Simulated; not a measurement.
An ordered 4-atom cell of LiLaO₂ on the rocksalt lattice (R-3m) at its r2SCAN geometry, run at 3 levels of theory. (Calculated; non-magnetic; the phase may be known or hypothetical.)

The HSE06+SOC input:
```yaml
crystal:
  lattice:
    - [1.8155160969, 1.0481887073, 5.0388302671]
    - [-1.8155160969, 1.0481887073, 5.0388302671]
    - [0.0, -2.0963774145, 5.0388302671]
  atoms:
    - { symbol: Li, position: [1.0, 0.0, 0.0] }
    - { symbol: La, position: [0.5, 0.5, 0.5] }
    - { symbol: O, position: [0.247638685, 0.247638685, 0.247638685] }
    - { symbol: O, position: [0.752361315, 0.752361315, 0.752361315] }
kpoints:
  mp_grid: { grid: [4, 4, 4] }
  band_path:
    path:
      - [0.0, 0.0, 0.0]
      - [0.5, 0.5, 0.5]
      - [0.8044845013, 0.1955154987, 0.5]
      - [0.5, -0.1955154987, 0.1955154987]
      - [0.5, 0.0, 0.0]
      - [0.3477577494, -0.3477577494, 0.0]
      - [0.6522422506, 0.0, 0.3477577494]
      - [0.5, 0.0, 0.5]
      - [0.0, 0.0, 0.5]
      - [0.0, 0.5, 0.5]
      - [0.25, -0.375, -0.375]
    npoints: 1
hamiltonian:
  xc: hse06
scf:
  occupations: { method: fixed }
  n_extra_bands: 10
magnetization:
  noncollinear: true
  spin_orbit: true
output:
  eigenvalues: true
```

Main results, then, where recorded, the levels near the gap in eV from the Fermi energy (columns number the bands from 0), one row a point of the path (Γ, T, H₂, H₀, L, S₀, S₂, F, L, F, (1/4, -3/8, -3/8)):
```
Crystal: 4 atoms, lattice volume = 57.533 Å³
Symmetry: 12 space group operations + 12 with time reversal
Magnetic group: BNS 166.98 (UNI 1328)
```
```
Basis set: ecut = 420 eV, 1109 PW (Γ), FFT grids on a1−a3, a2−a3, a3
k-points: 13 of 64
SCF 1 stopped early in 5 iterations: F = -7600.518031 eV  dr2 = 4.02e-4
Exchange kernel: α = 0.2500, screened, ω = 0.2079 Å⁻¹, Wigner–Seitz truncation, v(0) = 1025.4158 eV·Å³, q-mesh 4×4×4
SCF 2 stopped early in 8 iterations: F = -7597.802245 eV  dr2 = 4.89e-7
hybrid outer 1: dexx = +1.945e-2 eV, tail = 5.29e-5 eV
SCF 3 converged in 5 iterations: F = -7597.801319 eV  dr2 = 9.54e-9
hybrid outer 2: dexx = +1.925e-6 eV, tail = 3.59e-8 eV, Δε = 4.18e-3 eV
Free energy (F): -7597.801319 eV
Fermi energy:    6.475063 eV
```
```tsv
band_16	band_17	band_18	band_19	band_20	band_21	band_22	band_23	band_24	band_25	band_26	band_27	band_28	band_29	band_30	band_31
-2.480	-2.480	-2.470	-2.470	-0.793	-0.793	-0.695	-0.695	-0.563	-0.563	5.883	5.883	7.222	7.222	7.258	7.258
-2.365	-2.365	-1.995	-1.995	-1.867	-1.867	-0.890	-0.890	-0.789	-0.789	6.850	6.850	7.272	7.272	7.286	7.286
-2.004	-2.004	-1.856	-1.856	-1.452	-1.452	-0.522	-0.522	-0.251	-0.251	6.369	6.369	6.494	6.494	7.232	7.232
-2.004	-2.004	-1.856	-1.856	-1.452	-1.452	-0.522	-0.522	-0.251	-0.251	6.369	6.369	6.494	6.494	7.232	7.232
-2.293	-2.293	-2.208	-2.208	-1.277	-1.277	-0.334	-0.334	0.000	0.000	5.791	5.791	7.699	7.699	7.763	7.763
-1.999	-1.999	-1.868	-1.868	-1.156	-1.156	-0.795	-0.795	-0.250	-0.250	6.348	6.348	6.729	6.729	7.006	7.006
-1.999	-1.999	-1.868	-1.868	-1.156	-1.156	-0.795	-0.795	-0.250	-0.250	6.348	6.348	6.729	6.729	7.006	7.006
-1.901	-1.901	-1.069	-1.069	-1.049	-1.049	-0.737	-0.737	-0.586	-0.586	5.348	5.348	7.667	7.667	7.993	7.993
-2.293	-2.293	-2.208	-2.208	-1.277	-1.277	-0.334	-0.334	0.000	0.000	5.791	5.791	7.699	7.699	7.763	7.763
-1.901	-1.901	-1.069	-1.069	-1.049	-1.049	-0.737	-0.737	-0.586	-0.586	5.348	5.348	7.667	7.667	7.993	7.993
-2.028	-2.028	-1.952	-1.952	-0.844	-0.844	-0.699	-0.699	-0.253	-0.253	5.542	5.542	7.153	7.153	7.839	7.839
```

With HSE06+SOC the valence top lies at L and the conduction bottom at F, 5.35 eV higher; the smallest vertical gap, at L, is 5.79 eV.

PBE0. Against the first input these blocks differ (the band path and keys that only write files left aside):
```yaml
kpoints:
  mp_grid: { grid: [6, 6, 6] }
hamiltonian:
  xc: pbe0
scf:
  occupations: { method: fixed }
  n_extra_bands: 5
output:
  forces: true
  stress: true
  eigenvalues: true
```
(magnetization left out)

```
Basis set: ecut = 420 eV, 1109 PW (Γ), FFT grids on a1−a2, a2, −a2+a3
k-points: 32 of 216
SCF 1 stopped early in 3 iterations: F = -7595.202779 eV  dr2 = 1.27e-4
SCF 2 stopped early in 7 iterations: F = -7598.428165 eV  dr2 = 1.58e-6
hybrid outer 1: dexx = +2.732e-2 eV, tail = 4.81e-5 eV
SCF 3 converged in 5 iterations: F = -7598.427406 eV  dr2 = 2.14e-9
hybrid outer 2: dexx = +1.675e-6 eV, tail = 2.98e-8 eV, Δε = 3.42e-3 eV, ΔF = 1.68e-2 eV/Å
SCF 4 converged in 2 iterations: F = -7598.427406 eV  dr2 = 1.41e-9
hybrid outer 3: dexx = +7.855e-10 eV, tail = 2.99e-9 eV, Δε = 5.08e-5 eV, ΔF = 1.41e-4 eV/Å
Free energy (F): -7598.427406 eV
Fermi energy:    6.044530 eV
--- Forces (eV/Å), atoms counted from 1 ---
  atom   1  Li      0.00000      0.00000      0.00000
  atom   2  La      0.00000      0.00000      0.00000
  atom   3  O       0.00000      0.00000    -0.14433
  atom   4  O       0.00000      0.00000      0.14433
--- Stress (GPa, compression-positive) ---
       -1.223821       0.000000       0.000000
        0.000000      -1.223821       0.000000
        0.000000       0.000000      -0.568490
  P = ⅓ Tr σ = -1.0054 GPa (-10.054 kbar)
```
```tsv
band_8	band_9	band_10	band_11	band_12	band_13	band_14	band_15
-2.456	-2.456	-0.704	-0.704	-0.530	6.645	8.043	8.043
-2.350	-1.982	-1.848	-0.802	-0.802	7.632	8.083	8.083
-1.981	-1.831	-1.431	-0.479	-0.241	7.162	7.290	8.033
-1.981	-1.831	-1.431	-0.479	-0.241	7.162	7.290	8.033
-2.274	-2.197	-1.241	-0.270	0.000	6.590	8.494	8.576
-1.964	-1.852	-1.116	-0.779	-0.232	7.141	7.526	7.805
-1.964	-1.852	-1.116	-0.779	-0.232	7.141	7.526	7.805
-1.877	-1.041	-0.977	-0.684	-0.621	6.137	8.474	8.793
-2.274	-2.197	-1.241	-0.270	0.000	6.590	8.494	8.576
-1.877	-1.041	-0.977	-0.684	-0.621	6.137	8.474	8.793
-2.009	-1.930	-0.734	-0.728	-0.237	6.334	7.950	8.650
```

PBE0 gives an indirect gap of 6.14 eV, from L to F; the least direct gap is 6.57 eV at k = (1/4, -3/8, -3/8). With the atoms held, the mean pressure is -1.0 GPa (compression positive). (The program warns that its thresholds are loose for a hybrid's stress.)

Hartree-Fock. Against the first input these blocks differ (the band path and keys that only write files left aside):
```yaml
kpoints:
  mp_grid: { grid: [6, 6, 6] }
hamiltonian:
  xc: hf
scf:
  occupations: { method: fixed }
  n_extra_bands: 5
output:
  forces: true
  stress: true
  eigenvalues: true
```
(magnetization left out)

```
Basis set: ecut = 420 eV, 1109 PW (Γ), FFT grids on a1−a3, a2−a3, a3
k-points: 32 of 216
SCF 1 stopped early in 3 iterations: F = -7492.785565 eV  dr2 = 6.06e-4
SCF 2 stopped early in 7 iterations: F = -7507.242063 eV  dr2 = 4.84e-5
hybrid outer 1: dexx = +1.074e0 eV, tail = 8.10e-3 eV
SCF 3 stopped early in 5 iterations: F = -7507.209908 eV  dr2 = 1.48e-7
hybrid outer 2: dexx = +1.313e-3 eV, tail = 3.86e-5 eV, Δε = 4.32e-2 eV, ΔF = 1.31e-1 eV/Å
SCF 4 converged in 6 iterations: F = -7507.209841 eV  dr2 = 2.28e-10
hybrid outer 3: dexx = +2.981e-6 eV, tail = 9.01e-8 eV, Δε = 4.01e-3 eV, ΔF = 4.74e-3 eV/Å
SCF 5 converged in 2 iterations: F = -7507.209841 eV  dr2 = 8.26e-10
hybrid outer 4: dexx = +9.903e-9 eV, tail = 2.64e-9 eV, Δε = 2.41e-4 eV, ΔF = 6.24e-4 eV/Å
Free energy (F): -7507.209841 eV
Fermi energy:    2.915269 eV
--- Forces (eV/Å), atoms counted from 1 ---
  atom   1  Li      0.00000      0.00000      0.00000
  atom   2  La      0.00000      0.00000      0.00000
  atom   3  O       0.00000      0.00000      0.13092
  atom   4  O       0.00000      0.00000    -0.13092
--- Stress (GPa, compression-positive) ---
        5.207813       0.000000       0.000000
        0.000000       5.207813       0.000000
        0.000000       0.000000       4.088757
  P = ⅓ Tr σ = 4.8348 GPa (48.348 kbar)
```
```tsv
band_8	band_9	band_10	band_11	band_12	band_13	band_14	band_15
-2.938	-2.938	-0.846	-0.846	-0.619	13.880	15.457	15.457
-2.800	-2.315	-2.111	-0.981	-0.981	14.918	15.521	15.521
-2.344	-2.152	-1.614	-0.560	-0.309	14.630	14.885	15.929
-2.344	-2.152	-1.614	-0.560	-0.309	14.630	14.885	15.929
-2.737	-2.552	-1.466	-0.329	0.000	13.736	15.944	17.679
-2.278	-2.204	-1.248	-0.917	-0.291	14.615	15.234	15.562
-2.278	-2.204	-1.248	-0.917	-0.291	14.615	15.234	15.562
-2.270	-1.263	-1.111	-0.815	-0.723	13.197	16.291	17.060
-2.737	-2.552	-1.466	-0.329	0.000	13.736	15.944	17.679
-2.270	-1.263	-1.111	-0.815	-0.723	13.197	16.291	17.060
-2.390	-2.330	-0.865	-0.860	-0.277	13.466	15.712	16.729
```

The Hartree-Fock gap is indirect, 13.20 eV (L to F), below the direct gap of 13.74 eV at L. With the atoms held, the mean pressure is +4.8 GPa (compression positive). (The program warns that its thresholds are loose for a hybrid's stress.)

Totals of different functionals, or with and without spin-orbit coupling, can't be compared.

Only the levels marked +SOC include spin-orbit coupling.

The meshes of the hybrids are coarse, so their gaps aren't converged to the digits shown.

Time and hardware: 6 timed runs behind this (inputs of 4 atoms) took 3.9 s to 7 min of wall time each (median 2.3 min), on 2 threads of Arm Neoverse V1. Among them: PBE band structure, 3.9 s; r2SCAN relaxation, 21 s; PBE relaxation, 26 s; PBE0 single point, 4.2 min. Launch command: `dft run input.yaml --threads 2 --pin off --max-ram 2211MiB --backend cpu --events-out ev --progress --plain --runs-dir out`. The times give a sense of scale, and aren't a controlled comparison. The hosts were shared, and the program was a development build.
